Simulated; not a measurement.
Input

```yaml
crystal:
  lattice:
    - [-1.3936936485, 1.3936936485, 1.3936936485]
    - [1.3936936485, -1.3936936485, 1.3936936485]
    - [1.3936936485, 1.3936936485, -1.3936936485]
  atoms:
    - { symbol: Mn, position: [0.0, 0.0, 0.0], spin: 1.191 }
hamiltonian:
  xc: r2scan
  pseudopotentials:
    kind: paw
    paw:
      Mn: "pseudopotentials/Mn.paw"
basis:
  ecutwfc: 500
  fft_grid_basis: typed
kpoints:
  mp_grid: { grid: [26, 26, 26], shift: [0, 0, 0] }
magnetization:
  spin_polarized: true
scf:
  occupations: { method: fermi_dirac, width: 0.05 }
```

and its output:

```
Engine: dft, x86_64-unknown-linux-gnu
Pseudopotentials: kind: paw
Pseudopotential: Mn, paw, valence charge 15, recommended cutoff 500 eV (meta_gga) 
Functional definition: r2SCAN
  parameter k0 = 0.174
  parameter k1 = 0.065
  parameter a1 = 4.9479
  exchange = r2scan_x(k0 = k0, k1 = k1, a1 = a1)
  correlation = r2scan_c
Crystal: 1 atoms, lattice volume = 10.828 Å³
Basis set: ecut = 500 eV, 249 PW (Γ), exchange–correlation on 72×72×72 points (64 copies of the dense FFT grid, shifted against one another)
Bands: 13, of which v1, the nominal top of the filled ones, is band 8 counted from 1 (7 counted from 0)
Symmetry: 48 space group operations
Space group: Im-3m (ITA 229), of the structure as read, at distance tolerance 2.2e-5 Å
Magnetic group: BNS 229.140 (UNI 1642), of the structure as read, at distance tolerance 2.2e-5 Å
k-points: 511 of 17576
Non-local potential: Mn, projectors of the file, l = 0: 3, l = 1: 2, l = 2: 3, l = 3: 1
PAW form: soft (Blöchl's): semilocal exchange-correlation on the pseudo side does not see the compensation charge
PAW frozen core: Mn, regenerated for the run's functional (the file was generated under x = pbe(κ = 0.804, μ = 0.2195149727645171), c = pbe(β = 0.06672455060314922))
PAW one-centre angular grid: Mn, 590 points (default); XC on 160 Gauss nodes
Initial density: superposition of atomic densities (chi_scale 0.1, normalization cell)
Starting moments: Σ|m| = 1.191 μB on 1 of 1 site
Initial wavefunctions: pseudopotential atomic-orbital guess
Functional: x = r2scan, c = r2scan; τ floored in thin density (d = 2e-4 eV/Å³)
SCF iter   1: F=—  HF=-3904.064855 eV  |F-HF|=—  |Δ(HF+E_count)|=         —  Δρ=1.03e-1 (↑1.03e-1 ↓9.97e-2)  dr2=3.08e0  dr2_τ=8.58e-3  dr2_m=1.02e-2  M=1.009 μB ∫|m|=1.020 μB  β_m=1.00  ethr=3.10e-3  ⟨swp⟩=4.5  Hψ=62399  notcnv=0
Mixer restart at iter 1: flushing history
SCF iter   2: F=—  HF=-3902.670217 eV  |F-HF|=—  |Δ(HF+E_count)|=    1.39e0  Δρ=2.94e-2 (↑2.94e-2 ↓2.08e-2)  dr2=2.88e-2  dr2_τ=9.28e-3  dr2_m=3.31e-2  M=1.064 μB ∫|m|=1.121 μB  β_m=1.00  ethr=3.10e-3  ⟨swp⟩=3.1  Hψ=35105  notcnv=0  defer=555  κ⁻¹=1.0e0(r=1)
SCF iter   3: F=—  HF=-3903.005883 eV  |F-HF|=—  |Δ(HF+E_count)|=         —  Δρ=1.63e-2 (↑1.63e-2 ↓1.22e-2)  dr2=1.71e-2  dr2_τ=4.37e-4  dr2_m=4.51e-3  M=1.090 μB ∫|m|=1.165 μB  β_m=1.00  ethr=1.92e-4  ⟨swp⟩=3.2  Hψ=29382  notcnv=0  defer=530
Mixer restart at iter 3: flushing history
...
Initial wavefunctions: those read from a saved state, or passed on in memory by an earlier step or the calling program
iter 1 solved again at ethr=1.00e-12 eV; its pass at ethr=6.67e-6 eV (dr2=6.02e-11 eV) is discarded
SCF iter   1: F=—  HF=-3903.513607 eV  |F-HF|=—  |Δ(HF+E_count)|=         —  Δρ=8.96e-7 (↑5.96e-7 ↓8.96e-7)  dr2=6.02e-11  dr2_τ=1.76e-12  dr2_m=1.89e-11  M=1.134 μB ∫|m|=1.233 μB  ethr=1.00e-12  ⟨swp⟩=1.0  Hψ=239541  notcnv=0
SCF iter   2: F=—  HF=-3903.513758 eV  |F-HF|=—  |Δ(HF+E_count)|=   1.51e-4  Δρ=3.91e-4 (↑3.52e-4 ↓3.91e-4)  dr2=9.40e-6  dr2_τ=7.63e-7  dr2_m=1.01e-5  M=1.134 μB ∫|m|=1.233 μB  ethr=6.67e-6  ⟨swp⟩=1.0  Hψ=205831  notcnv=0
SCF iter   3: F=—  HF=-3903.516270 eV  |F-HF|=—  |Δ(HF+E_count)|=   2.51e-3  Δρ=1.99e-4 (↑1.27e-4 ↓1.99e-4)  dr2=2.74e-6  dr2_τ=1.38e-7  dr2_m=1.11e-6  M=1.117 μB ∫|m|=1.217 μB  ethr=1.64e-7  ⟨swp⟩=1.8  Hψ=115572  notcnv=0
SCF iter   4: F=—  HF=-3903.516273 eV  |F-HF|=—  |Δ(HF+E_count)|=   2.39e-6  Δρ=2.85e-5 (↑2.85e-5 ↓2.68e-5)  dr2=4.66e-8  dr2_τ=1.59e-9  dr2_m=4.99e-8  M=1.117 μB ∫|m|=1.217 μB  ethr=6.67e-10  ⟨swp⟩=2.2  Hψ=110013  notcnv=0
SCF iter   5: F=-3903.516273 eV  HF=-3903.516273 eV  |F-HF|=9.28e-10  |Δ(HF+E_count)|=   7.39e-8  Δρ=3.73e-6 (↑3.73e-6 ↓1.78e-6)  dr2=1.22e-9  dr2_τ=2.29e-11  dr2_m=2.27e-10  M=1.117 μB ∫|m|=1.217 μB  ethr=6.67e-10  ⟨swp⟩=1.1  Hψ=89890  notcnv=0
SCF iter   6: F=-3903.516273 eV  HF=-3903.516273 eV  |F-HF|=9.56e-10  |Δ(HF+E_count)|=  2.91e-11  Δρ=3.74e-6 (↑3.74e-6 ↓1.85e-6)  dr2=1.25e-9  dr2_τ=2.39e-11  dr2_m=2.28e-10  M=1.117 μB ∫|m|=1.217 μB  ethr=8.15e-12  ⟨swp⟩=1.8  Hψ=110479  notcnv=0
SCF 2 converged in 6 iterations: F = -3903.516273 eV  dr2 = 1.25e-9
iter 1 solved again at ethr=8.29e-12 eV; its pass at ethr=3.10e-3 eV (dr2=1.24e-9 eV) is discarded
SCF iter   1: F=-3903.516273 eV  HF=-3903.516273 eV  |F-HF|=9.56e-10  |Δ(HF+E_count)|=         —  Δρ=3.74e-6 (↑3.74e-6 ↓1.85e-6)  dr2=1.25e-9  dr2_τ=2.39e-11  dr2_m=2.28e-10  M=1.117 μB ∫|m|=1.217 μB  β_m=1.20  ethr=8.29e-12  ⟨swp⟩=1.0  Hψ=202491  notcnv=0
SCF iter   2: F=-3903.516273 eV  HF=-3903.516273 eV  |F-HF|=5.92e-10  |Δ(HF+E_count)|=  4.96e-11  Δρ=1.88e-6 (↑1.88e-6 ↓7.64e-7)  dr2=1.18e-10  dr2_τ=7.43e-12  dr2_m=4.60e-11  M=1.117 μB ∫|m|=1.217 μB  ethr=8.29e-12  ⟨swp⟩=3.3  Hψ=87519  notcnv=0
SCF 3 converged in 2 iterations: F = -3903.516273 eV  dr2 = 1.18e-10
SCF converged after 2 iterations
Magnetization: 1.1170 μB (8.0585 up, 6.9415 down)
Absolute magnetization: 1.2175 μB (∫|ρ↑−ρ↓|, with the PAW one-centre terms)
Spin contamination: 0.0317 ħ² per cell (⟨S²⟩ above its minimum at these occupations)
Per-site moments (μB) at R_I (Å): [(1.1592826880209266, 0.9957536363725665)]
Free energy (F): -3903.516273 eV
Harris-Foulkes:  -3903.516273 eV  (|F-HF|=5.92e-10)
Internal energy: -3903.504962 eV  (E = F + TS)
E sigma→0 (E₀):  -3903.510617 eV
Entropy (-TS):   -0.011310 eV (-11.310 meV/atom)
Fermi energy:    20.111715 eV
--- Per-component energies (eV) ---
  E_band       = -178.364093
  E_kinetic    = 308.016400
  E_local      = -1570.103744  (includes V_loc(G=0)·N_el)
  E_nonlocal   = 238.639326
  E_hartree    = 653.528341
  E_xc         = -111.704053
  E_vxc        = -164.646524  (∫ρ·V_xc dr)
  E_paw        = -1306.566287  (= ΣΔE_a)
  E_vpaw       = -308.629645  (= ΣTr[D̂ρ^β])
  E_aug_tail   = -0.000004  (compensation charges beyond the density's cutoff)
  E_vtau       = 11.303665  (kinetic-family band-sum trace: ∫τ·v_τ [+ j·A + Jᵃ·Aᵃ] dr)
  E_ewald      = -2115.031897
  E_core_change = -0.283043  (= ΣΔE_core)
  E_smearing   = -0.011310  (= −TS)
  E_closure    = 0.000000  (closes the sum)
  Σ components = -3903.516273   (vs F -3903.516273, Δ=0.00e0)
--- Band table (eV; the first three rows and the last of 2660) ---
  k-point 0 ↑: bands = ["-63.0693", "-30.0901", "-30.0641", "-30.0641", "11.3157", "18.0409", "18.0409", "18.5628", "19.6721", "20.1926", "44.9519", "44.9519", "45.0210"]
  k-point 1 ↑: bands = ["-63.0670", "-30.0937", "-30.0754", "-30.0641", "11.3843", "18.0182", "18.0833", "18.5600", "19.6736", "20.1670", "44.6826", "44.9104", "45.0367"]
  k-point 2 ↑: bands = ["-63.0601", "-30.1087", "-30.1042", "-30.0642", "11.5878", "17.9517", "18.2091", "18.5477", "19.6789", "20.0992", "43.9444", "44.7561", "45.0816"]
  k-point 1329 ↓: bands = ["-61.0213", "-29.1294", "-28.7364", "-28.7364", "15.9427", "16.3670", "22.7198", "22.8370", "22.8370", "31.2993", "31.3744", "31.3744", "38.1679"]
```

Launched by

```sh
dft run input.yaml --threads 1 --pin off --max-ram 3584MiB --backend cpu --events-out ev --progress --plain --runs-dir out
```

On 1 thread of Intel(R) Xeon(R) Platinum 8259CL CPU @ 2.50GHz (Skylake/Cascade Lake) (shared host) this took about 470 s of wall time and 410 s of CPU time.
